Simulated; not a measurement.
Simulated. Plane-wave DFT: natural occupations of the f shells on orthogonalised atomic orbitals at the end of the run, rising, by spin; atoms or cell relaxed as the task says.

```
cell
1.0
     3.9704   -3.9704    0.0000
     3.9704    3.9704    0.0000
     0.0000    0.0000   10.7955
Eu Fe As
4 8 8
Direct
  0.0000 0.0000 0.0000
  0.5000 0.0000 0.5000
  0.5000 0.5000 0.0000
  0.0000 0.5000 0.5000
  0.7500 0.2500 0.2500
  0.2500 0.2500 0.7500
  0.2500 0.7500 0.2500
  0.7500 0.7500 0.7500
  0.2500 0.2500 0.2500
  0.7500 0.2500 0.7500
  0.7500 0.7500 0.2500
  0.2500 0.7500 0.7500
  0.0000 0.5000 0.8593
  0.5000 0.5000 0.3593
  0.5000 0.0000 0.8593
  0.0000 0.0000 0.3593
  0.0000 0.5000 0.1407
  0.5000 0.5000 0.6407
  0.5000 0.0000 0.1407
  0.0000 0.0000 0.6407
```

Starting moments (μB): Eu number 1 7.39, Eu number 2 7.39, Eu number 3 7.39, Eu number 4 7.39; others 0.

- cell charge: 0 e
- spin: collinear
- scf start: atoms
- lower state search: off
- functional: PBE
- wave cutoff: 420 eV
- k mesh: 4, 4, 2
- k shift: 0.5, 0.5, 0.5 mesh steps
- gaussian smearing: 0.05 eV
- task: single point

**Question.** How are the f shells occupied at the end?

**Answer.** 

```json
{"shell atom": "1", "shell element": "Eu", "shell spin": "up", "shell occupation 1 (e)": "0.93", "shell occupation 2 (e)": "0.95", "shell occupation 3 (e)": "0.96", "shell occupation 4 (e)": "0.96", "shell occupation 5 (e)": "0.98", "shell occupation 6 (e)": "0.98", "shell occupation 7 (e)": "0.99"}
{"shell atom": "1", "shell element": "Eu", "shell spin": "down", "shell occupation 1 (e)": "0", "shell occupation 2 (e)": "0", "shell occupation 3 (e)": "0.01", "shell occupation 4 (e)": "0.01", "shell occupation 5 (e)": "0.01", "shell occupation 6 (e)": "0.01", "shell occupation 7 (e)": "0.01"}
{"shell atom": "2", "shell element": "Eu", "shell spin": "up", "shell occupation 1 (e)": "0.93", "shell occupation 2 (e)": "0.95", "shell occupation 3 (e)": "0.96", "shell occupation 4 (e)": "0.96", "shell occupation 5 (e)": "0.98", "shell occupation 6 (e)": "0.98", "shell occupation 7 (e)": "0.99"}
{"shell atom": "2", "shell element": "Eu", "shell spin": "down", "shell occupation 1 (e)": "0", "shell occupation 2 (e)": "0", "shell occupation 3 (e)": "0.01", "shell occupation 4 (e)": "0.01", "shell occupation 5 (e)": "0.01", "shell occupation 6 (e)": "0.01", "shell occupation 7 (e)": "0.01"}
{"shell atom": "3", "shell element": "Eu", "shell spin": "up", "shell occupation 1 (e)": "0.93", "shell occupation 2 (e)": "0.95", "shell occupation 3 (e)": "0.96", "shell occupation 4 (e)": "0.96", "shell occupation 5 (e)": "0.98", "shell occupation 6 (e)": "0.98", "shell occupation 7 (e)": "0.99"}
{"shell atom": "3", "shell element": "Eu", "shell spin": "down", "shell occupation 1 (e)": "0", "shell occupation 2 (e)": "0", "shell occupation 3 (e)": "0.01", "shell occupation 4 (e)": "0.01", "shell occupation 5 (e)": "0.01", "shell occupation 6 (e)": "0.01", "shell occupation 7 (e)": "0.01"}
{"shell atom": "4", "shell element": "Eu", "shell spin": "up", "shell occupation 1 (e)": "0.93", "shell occupation 2 (e)": "0.95", "shell occupation 3 (e)": "0.96", "shell occupation 4 (e)": "0.96", "shell occupation 5 (e)": "0.98", "shell occupation 6 (e)": "0.98", "shell occupation 7 (e)": "0.99"}
{"shell atom": "4", "shell element": "Eu", "shell spin": "down", "shell occupation 1 (e)": "0", "shell occupation 2 (e)": "0", "shell occupation 3 (e)": "0.01", "shell occupation 4 (e)": "0.01", "shell occupation 5 (e)": "0.01", "shell occupation 6 (e)": "0.01", "shell occupation 7 (e)": "0.01"}
```

Caveats: 4f shell without a U, which puts 4f levels too near the Fermi level; occupations loosely converged; open f or d shells may hold a state above the lowest.

Wall times: PBE single point (20 atoms), 12 s; PBE cell relaxation (2 runs, 5 atoms), 36 to 86 s each. They ran on 8 threads of Arm Neoverse V2. Launch command: `dft run input.yaml --threads 8 --pin off --max-ram 14336MiB --backend cpu --events-out ev --progress --plain --runs-dir out`. Each time covers all that its run computed. The hosts were shared, and the program was a development build.
